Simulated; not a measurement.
## The 1T-SrCl2 bilayer (AA) between two gates

How do the bands of the 1T-SrCl2 bilayer (AA) follow a displacement field between two gates?

Method: plane-wave DFT, PBE-D3(BJ), built-in PAW.

Report form: the programs' logs are mostly left out.

### 1. The starting structure

The cell holds 6 atoms: 4 Cl and 2 Sr. Cell: a = 4.008 Å, b = 4.008 Å, c = 51.042 Å, α = 90.0°, β = 90.0°, γ = 120.0°. Regions: layer 1: 1T-SrCl2, 3 atoms (2 Cl and 1 Sr); layer 2: 1T-SrCl2, 3 atoms (2 Cl and 1 Sr). Vacuum lies along c.

### 2. Relaxing the slab

The starting cell is a guess, so the in-plane lattice and the atoms are relaxed first, with the slab cut off from its images along the normal.

File input.yaml:

```yaml
crystal:
  lattice:
    - [4.008065, 0.0, 0.0]
    - [-2.0040325, 3.47108611, 0.0]
    - [0.0, 0.0, 51.0416938225]
  atoms:
    - { symbol: Cl, position: [0.6666666667, 0.3333333333, 0.4016324394] }
    - { symbol: Sr, position: [0.0, 0.0, 0.4356325543] }
    - { symbol: Cl, position: [0.3333333333, 0.6666666667, 0.4696326692] }
    - { symbol: Cl, position: [0.6666666667, 0.3333333333, 0.5303673308] }
    - { symbol: Sr, position: [0.0, 0.0, 0.5643674457] }
    - { symbol: Cl, position: [0.3333333333, 0.6666666667, 0.5983675606] }
  periodic: [true, true, false]
kpoints:
  mp_grid: { grid: [12, 12, 1] }
hamiltonian:
  xc: pbe
  dispersion: d3bj
scf:
  occupations: { method: fermi_dirac, width: 0.05 }
  convergence: { dr2_threshold: 1.0e-09 }
relax:
  f_tol: 0.004
  max_steps: 90
  cell: {}
output:
  write_potential: true
  write_density: true
  volumetric_format: npy
```

On the command line:

```console
$ dft run input.yaml --threads 4 --pin off --max-ram 6144MiB --backend cpu --events-out ev --progress --plain --runs-dir out
```

Run time: 67 s. Hardware: 4 threads of Arm Neoverse V1, shared host; peak memory 1.4 GiB.

Relaxation path:

```
step  energy less that of the first step (eV)  largest force component (eV/Å)  volume (Å³)
   1                                   0.0000                          0.5059       710.11
   2                                  -0.3595                          0.1168       754.64
   3                                  -0.5129                          0.1303       796.42
   4                                  -0.5932                          0.0511       837.43
   5                                  -0.6098                          0.0213       856.55
   6                                  -0.6100                          0.0058       856.69
   7                                  -0.6100                          0.0009       856.71
  8*                                  -0.6124                          0.0008       856.71
```

Relaxation steps marked * repeat the geometry before them on a plane-wave basis chosen anew for their cell, so energy and pressure can jump there.

The run keeps the 12 symmetry operations that it works with, so distortions that break them were not tested.

```
cell as run  before  after  change
      a (Å)   4.008  4.402  +9.8 %
      b (Å)   4.008  4.402  +9.8 %
```

The atoms that moved most (Å, along periodic axes as changes of fractional coordinates times the final cell, across vacuum about the mean position):

```
atom     dx     dy      dz  length
 Cl6  0.000  0.000  -0.795   0.795
 Cl1  0.000  0.000   0.795   0.795
 Sr2  0.000  0.000   0.470   0.470
 Sr5  0.000  0.000  -0.470   0.470
 Cl3  0.000  0.000   0.136   0.136
 Cl4  0.000  0.000  -0.136   0.136
```

The relaxed structure:

```cif
data_structure
_symmetry_space_group_name_H-M 'P 1'
_symmetry_Int_Tables_number 1
_cell_length_a 4.4024
_cell_length_b 4.4024
_cell_length_c 51.0417
_cell_angle_alpha 90.000
_cell_angle_beta 90.000
_cell_angle_gamma 120.000
_cell_volume 856.71
loop_
_atom_site_label
_atom_site_type_symbol
_atom_site_fract_x
_atom_site_fract_y
_atom_site_fract_z
_atom_site_occupancy
Cl1 Cl 0.66667 0.33333 0.41721 1
Sr2 Sr 0.00000 0.00000 0.44485 1
Cl3 Cl 0.33333 0.66667 0.47230 1
Cl4 Cl 0.66667 0.33333 0.52770 1
Sr5 Sr 0.00000 0.00000 0.55515 1
Cl6 Cl 0.33333 0.66667 0.58279 1
```

This step gave:

```yaml
gap_on_the_k_mesh: 5.537 eV
```

The lattice constant a goes from 4.008 to 4.402 Å.

### 3. Gated layer, displacement field 0, start network

The slab is cut off from its images along the normal. Two sheets of opposite charge stand for the gates, so the stack stays neutral in a displacement field; barriers ahead of the sheets keep electrons from leaking to them. The uncharged case sets the zero.

The cell differs from the one that the last finished run ended in (c 51.042 → 48.451 Å).

File input.yaml:

```yaml
crystal:
  lattice:
    - [4.402402897, 0.0, 0.0]
    - [-2.2012014485, 3.8125927465, 0.0]
    - [0.0, 0.0, 48.4512031309]
  atoms:
    - { symbol: Cl, position: [0.6666666667, 0.3333333333, 0.4127864471] }
    - { symbol: Sr, position: [0.0, 0.0, 0.4419000387] }
    - { symbol: Cl, position: [0.3333333333, 0.6666666667, 0.4708241653] }
    - { symbol: Cl, position: [0.6666666667, 0.3333333333, 0.5291758347] }
    - { symbol: Sr, position: [0.0, 0.0, 0.5580999613] }
    - { symbol: Cl, position: [0.3333333333, 0.6666666667, 0.5872135529] }
  periodic: [true, true, false]
  symmetry: { detect: true }
kpoints:
  mp_grid: { grid: [24, 24, 1] }
  band_path:
    path: [[0, 0, 0], [0.5, 0, 0], [0.33333333, 0.33333333, 0], [0, 0, 0]]
    npoints: 16
hamiltonian:
  xc: pbe
  dispersion: d3bj
scf:
  occupations: { method: fermi_dirac, width: 0.02585 }
  convergence: { dr2_threshold: 1.0e-10 }
output:
  forces: true
  eigenvalues: true
  dos: { projected: true, e_range: [-3, 3], de: 0.01 }
  write_potential: true
  write_density: true
  volumetric_format: npy
  elf: true
external_charges:
  - { charge: 0, barrier: 10, axis: 3, height: 30.951, sigma: 0.25 }
  - { charge: 0, barrier: 10, axis: 3, height: 17.5, sigma: 0.25 }
```

Wall time 88 s (4 threads); peak memory 1.8 GiB; 5.8 min of CPU time.

This step gave:

```
gap on the k-mesh                                                                   : 5.593 eV
gap along the path                                                                  : 5.593 eV
smallest direct gap along the path                                                  : 5.607 eV
gap, the smaller of path and mesh                                                   : 5.593 eV
potential beyond the upper barrier and gate, less the barrier, from the Fermi level : 4.896 eV
```

Running mean over a fixed 2.5 Å (it still follows the layers) of the planar mean; beyond a gate it holds the 10 eV model barrier. Electron's electrostatic potential energy less the Fermi level against z:

```
z (Å)  electron's electrostatic potential energy less the Fermi level (eV)
    4                                                                 14.9
    5                                                                 14.9
    6                                                                 14.9
    7                                                                 14.9
    8                                                                 14.9
    9                                                                 14.9
   10                                                                 14.9
   11                                                                 14.9
   12                                                                 14.9
   13                                                                 14.9
   14                                                                 14.9
   15                                                                 14.9
   16                                                                 14.8
   17                                                                 11.9
   18                                                                 7.64
   19                                                                 1.97
   20                                                                -2.41
   21                                                                -6.52
   22                                                                -6.37
   23                                                                -1.36
   24                                                                 1.61
   25                                                                0.460
   26                                                                -4.78
   27                                                                -6.62
   28                                                                -5.19
   29                                                                0.321
   30                                                                 5.04
   31                                                                 10.0
   32                                                                 13.9
   33                                                                 14.9
   34                                                                 14.9
   35                                                                 14.9
   36                                                                 14.9
   37                                                                 14.9
   38                                                                 14.9
   39                                                                 14.9
   40                                                                 14.9
   41                                                                 14.9
   42                                                                 14.9
   43                                                                 14.9
   44                                                                 14.9
```

The density of states has structure finer than the step of the table below, so its rows give means over 0.25 eV, whole bins alone (the curve runs from -3 to 3 eV). Peaks (eV: height): -2.850: 9.28.

Density of states against energy, zero at the Fermi level of the run, which the smearing sets inside the gap; means over each step:

```
energy (eV)  density of states (states/eV a cell)
      -2.75                                 0.926
      -2.50                                     0
      -2.25                                     0
      -2.00                                     0
      -1.75                                     0
      -1.50                                     0
      -1.25                                     0
      -1.00                                     0
      -0.75                                     0
      -0.50                                     0
      -0.25                                     0
       0.00                                     0
       0.25                                     0
       0.50                                     0
       0.75                                     0
       1.00                                     0
       1.25                                     0
       1.50                                     0
       1.75                                     0
       2.00                                     0
       2.25                                     0
       2.50                                     0
       2.75                                 0.150
```

Projected DOS per atom over height of the atomic layer and energy from the Fermi level. Layers: Cl Sr Cl Cl Sr Cl from below.

Ten even steps from '0' (0.00 states/eV) to '9' (1.12 states/eV), each cell a mean:
```
000000
000000
000000
000000
000000
000000
000000
000000
000000
000000
000000
000000
000000
000000
000000
000000
000000
000000
000000
000000
000000
609906
```
Columns: height of the atomic layer (Å) from 20 to 28.5 (not evenly spaced); rows upwards: energy from the Fermi level (eV) from -2.98 to 2.97.

Electronic bands along the path, in eV, zero at the Fermi level of the run, which the smearing sets inside the gap:

```
  point  band 21  band 22  band 23  band 24  band 25  band 26  band 27  band 28
      Γ    -3.21    -3.13    -3.13    -2.85     2.75     3.40     3.87     3.87
halfway    -3.38    -3.27    -3.03    -2.91     3.26     3.51     4.00     4.38
      M    -3.44    -3.41    -3.22    -3.06     2.98     3.31     4.48     4.76
halfway    -3.40    -3.32    -3.21    -3.13     3.31     3.64     4.28     4.60
      K    -3.43    -3.29    -3.24    -3.24     3.74     4.20     4.20     4.32
halfway    -3.39    -3.32    -2.99    -2.97     3.59     3.62     3.83     4.13
      Γ    -3.21    -3.13    -3.13    -2.85     2.75     3.40     3.87     3.87
```

Force by atom:

```
atom  x (eV/Å)  y (eV/Å)  z (eV/Å)    size
 Cl1    0.0000    0.0000    0.0701  0.0701
 Sr2    0.0000    0.0000    0.0107  0.0107
 Cl3    0.0000    0.0000    0.0004  0.0004
 Cl4    0.0000    0.0000   -0.0004  0.0004
 Sr5    0.0000    0.0000   -0.0107  0.0107
 Cl6    0.0000    0.0000   -0.0701  0.0701
```

Valence density in the ca plane at fractional y = 0.000, with atoms of Sr within 0.2 Å of it. It is the smooth field of the valence electrons, not physical close to the nuclei.

Ten steps, logarithmic in the rise over the least value, from '0' (0.0 e/Å³) to '9' (2.5 e/Å³), each cell a mean:
```
00000000000000000000248999962100000136999984
00000000000000000001136899742100000125799863
00000000000000000011234666532110001223566542
00000000000000000112333333333221112233333333
00000000000000000123443222334321122343322234
00000000000000000123443322344432123444322334
00000000000000000123443222344432123444322334
00000000000000000123333322333321112333322333
00000000000000000012233454432211011223455433
00000000000000000001235788642110001124688753
00000000000000000000147999852100000136899974
00000000000000000000258999963100000137999985
```
Columns run along c (16.0 Å, from fractional 0.26 to 0.59 of the cell), rows up along a (4.4 Å). Atoms in or near the plane, at fractional coordinates: Sr at (0.44, 0.00), Sr at (0.56, 0.00).

Electrostatic potential energy in the ca plane at fractional y = 0.000, with atoms of Sr within 0.2 Å of it. With pseudopotentials it is smooth inside the atoms' cores, unlike the true potential.

Ten even steps from '0' (-84 eV) to '9' (10 eV), each cell a mean:
```
99999999999999988888875000378888888887200057
99999999999999988888887423678888888887632478
99999999999999988888887767788888888888777778
99999999999999988888888888888888888888888888
99999999999999988888888888888888888888888888
99999999999999988888888888888888888888888888
99999999999999988888888888888888888888888888
99999999999999988888888888888888888888888888
99999999999999988888888777888888888888877788
99999999999999988888887655778888888887755678
99999999999999988888876100478888888887400267
99999999999999988888874000278888888886100057
```
Columns run along c (16.0 Å, from fractional 0.26 to 0.59 of the cell; values clipped at the 3rd and 97th percentile), rows up along a (4.4 Å). Atoms in or near the plane, at fractional coordinates: Sr at (0.44, 0.00), Sr at (0.56, 0.00).

ELF in the ca plane at fractional y = 0.000, with atoms of Sr within 0.2 Å of it. It is the smooth field of the valence electrons, not physical close to the nuclei.

Values, 7 rows by 16 columns, each cell a mean:
```
0.00 0.00 0.00 0.00 0.00 0.00 0.01 0.14 0.72 0.73 0.11 0.00 0.01 0.41 0.66 0.61
0.00 0.00 0.00 0.00 0.00 0.01 0.11 0.15 0.38 0.36 0.14 0.04 0.11 0.15 0.50 0.21
0.00 0.00 0.00 0.00 0.00 0.04 0.36 0.58 0.16 0.18 0.56 0.12 0.34 0.47 0.07 0.35
0.00 0.00 0.00 0.00 0.00 0.06 0.43 0.69 0.27 0.30 0.67 0.15 0.40 0.63 0.11 0.52
0.00 0.00 0.00 0.00 0.00 0.03 0.29 0.46 0.12 0.13 0.45 0.10 0.28 0.34 0.09 0.24
0.00 0.00 0.00 0.00 0.00 0.00 0.06 0.09 0.58 0.56 0.08 0.02 0.06 0.19 0.71 0.33
0.00 0.00 0.00 0.00 0.00 0.00 0.00 0.18 0.65 0.67 0.15 0.00 0.01 0.48 0.49 0.67
```
Columns run along c (16.0 Å, from fractional 0.26 to 0.59 of the cell), rows up along a (4.4 Å). Atoms in or near the plane, at fractional coordinates: Sr at (0.44, 0.00), Sr at (0.56, 0.00).

The gap, the smaller of path and mesh, is 5.593 eV.

### 4. Gated layer, displacement field 0.905 V/nm

Edit input.yaml of step 3 so:

```diff
@@ -28,3 +28,2 @@
   eigenvalues: true
-  dos: { projected: true, e_range: [-3, 3], de: 0.01 }
   write_potential: true
@@ -32,5 +31,6 @@
   volumetric_format: npy
-  elf: true
 external_charges:
   - { charge: 0, barrier: 10, axis: 3, height: 30.951, sigma: 0.25 }
+  - { charge: -0.008392, axis: 3, height: 32.451, sigma: 0.33 }
   - { charge: 0, barrier: 10, axis: 3, height: 17.5, sigma: 0.25 }
+  - { charge: 0.008392, axis: 3, height: 16.0, sigma: 0.33 }
```

The job ended after 95 s (4 threads; peak memory 1.7 GiB).

Numbers from this step:

```
gap on the k-mesh                                                                   : 5.550 eV
gap along the path                                                                  : 5.550 eV
smallest direct gap along the path                                                  : 5.567 eV
gap, the smaller of path and mesh                                                   : 5.550 eV
potential beyond the upper barrier and gate, less the barrier, from the Fermi level : 5.331 eV
```

Electronic bands along the path, in eV, zero at the Fermi level of the run, which the smearing sets inside the gap:

```
  point  band 21  band 22  band 23  band 24  band 25  band 26  band 27  band 28
      Γ    -3.29    -3.06    -3.06    -2.84     2.73     3.41     3.81     3.81
halfway    -3.37    -3.21    -3.07    -2.87     3.21     3.53     3.98     4.35
      M    -3.44    -3.39    -3.18    -3.04     2.95     3.34     4.44     4.77
halfway    -3.41    -3.34    -3.18    -3.10     3.27     3.66     4.25     4.57
      K    -3.40    -3.25    -3.22    -3.19     3.72     4.13     4.16     4.33
halfway    -3.35    -3.29    -3.06    -2.89     3.51     3.65     3.83     4.13
      Γ    -3.29    -3.06    -3.06    -2.84     2.73     3.41     3.81     3.81
```

Force by atom:

```
atom  x (eV/Å)  y (eV/Å)  z (eV/Å)   size
 Cl1     0.000     0.000     0.040  0.040
 Sr2     0.000     0.000     0.075  0.075
 Cl3     0.000     0.000    -0.031  0.031
 Cl4     0.000     0.000    -0.033  0.033
 Sr5     0.000     0.000     0.054  0.054
 Cl6     0.000     0.000    -0.100  0.100
```

The gap, the smaller of path and mesh, is 5.550 eV.

### 5. Gated layer, displacement field 1.81 V/nm

Edit input.yaml of step 4 so:

```diff
@@ -33,4 +33,4 @@
   - { charge: 0, barrier: 10, axis: 3, height: 30.951, sigma: 0.25 }
-  - { charge: -0.008392, axis: 3, height: 32.451, sigma: 0.33 }
+  - { charge: -0.016785, axis: 3, height: 32.451, sigma: 0.33 }
   - { charge: 0, barrier: 10, axis: 3, height: 17.5, sigma: 0.25 }
-  - { charge: 0.008392, axis: 3, height: 16.0, sigma: 0.33 }
+  - { charge: 0.016785, axis: 3, height: 16.0, sigma: 0.33 }
```

The job ended after 95 s (4 threads; peak memory 1.7 GiB).

Electronic bands along the path, in eV, zero at the Fermi level of the run, which the smearing sets inside the gap:

```
  point  band 21  band 22  band 23  band 24  band 25  band 26  band 27  band 28
      Γ    -3.37    -2.97    -2.97    -2.79     2.67     3.42     3.70     3.70
halfway    -3.36    -3.12    -3.11    -2.79     3.12     3.59     3.91     4.29
      M    -3.47    -3.29    -3.12    -2.98     2.87     3.39     4.37     4.79
halfway    -3.38    -3.33    -3.12    -3.02     3.19     3.71     4.18     4.50
      K    -3.43    -3.18    -3.18    -3.09     3.66     4.03     4.07     4.35
halfway    -3.33    -3.21    -3.11    -2.81     3.40     3.62     3.87     4.15
      Γ    -3.37    -2.97    -2.97    -2.79     2.67     3.42     3.70     3.70
```

The gap, the smaller of path and mesh, is 5.433 eV.

### 6. Gated layer, displacement field 2.71 V/nm

Edit input.yaml of step 5 so:

```diff
@@ -33,4 +33,4 @@
   - { charge: 0, barrier: 10, axis: 3, height: 30.951, sigma: 0.25 }
-  - { charge: -0.016785, axis: 3, height: 32.451, sigma: 0.33 }
+  - { charge: -0.025177, axis: 3, height: 32.451, sigma: 0.33 }
   - { charge: 0, barrier: 10, axis: 3, height: 17.5, sigma: 0.25 }
-  - { charge: 0.016785, axis: 3, height: 16.0, sigma: 0.33 }
+  - { charge: 0.025177, axis: 3, height: 16.0, sigma: 0.33 }
```

The job ended after 97 s (4 threads; peak memory 1.7 GiB).

The electronic bands at the labelled points (eV, zero at the Fermi level of the run, which the smearing sets inside the gap):

```
  point  band 21  band 22  band 23  band 24  band 25  band 26  band 27  band 28
      Γ    -3.42    -2.87    -2.87    -2.72     2.58     3.45     3.59     3.59
halfway    -3.38    -3.10    -3.02    -2.70     3.02     3.65     3.82     4.23
      M    -3.45    -3.17    -3.05    -2.89     2.77     3.46     4.28     4.81
halfway    -3.38    -3.23    -3.05    -2.91     3.10     3.77     4.10     4.41
      K    -3.45    -3.12    -3.09    -2.97     3.58     3.91     3.97     4.40
halfway    -3.35    -3.14    -3.07    -2.71     3.29     3.54     3.94     4.16
      Γ    -3.42    -2.87    -2.87    -2.72     2.58     3.45     3.59     3.59
```

The gap, the smaller of path and mesh, is 5.264 eV.

(Part 1 of 2 ends here.)

[Logs are printed without paths, hosts, clocks, repeated set-up lines and the standing remarks that a program may print on its own settings, such as how far it seeks lower states.]

[Hosts, paths, dates, database ids (printed as entryN), source tags and the programs' standing remarks are cut or masked in the printed files.]

[Maps of the electrostatic potential energy from the program leave out the sawtooth potential of an applied field or a dipole correction, so their vacuum need not be flat; planar profiles and work functions include it.]

[The density of states shown here was stored with 400 of the rows of the run's finer table, so its peaks can read low, often by over a quarter, or be missed, and its means over a window can be off by a tenth or more.]
